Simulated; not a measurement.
## Relaxing tungsten (hcp)

Computed with DFT, LDA (PW92), plane waves (420 eV) with PAW, scalar-relativistic. (PAW data from PBE, frozen cores regenerated.)

k-point mesh 13×13×7, Fermi-Dirac smearing 0.1 eV, no spin polarisation. Cell and atoms relax.

Starting structure:

```
W
1.0
     2.81941    0.00000    0.00000
    -1.40970    2.44168    0.00000
     0.00000    0.00000    4.60409
W
2
Cartesian
  0.0000 1.6278 1.1510
  1.4097 0.8139 3.4531
```

Q: The pressure at the start is -3.8 GPa. By how much does the volume change?

A: From 15.85 to 15.75 Å³ per atom, -0.6 %. The final cell has a = 2.737 Å, c = 4.857 Å (c/a = 1.775).

Q: How much energy does the relaxation gain?

A: 51.0 meV per atom.

Cost: the run behind this (2 atoms in its input) took 8.1 s (wall time) on 2 threads (processor not recorded). The program was a development build.
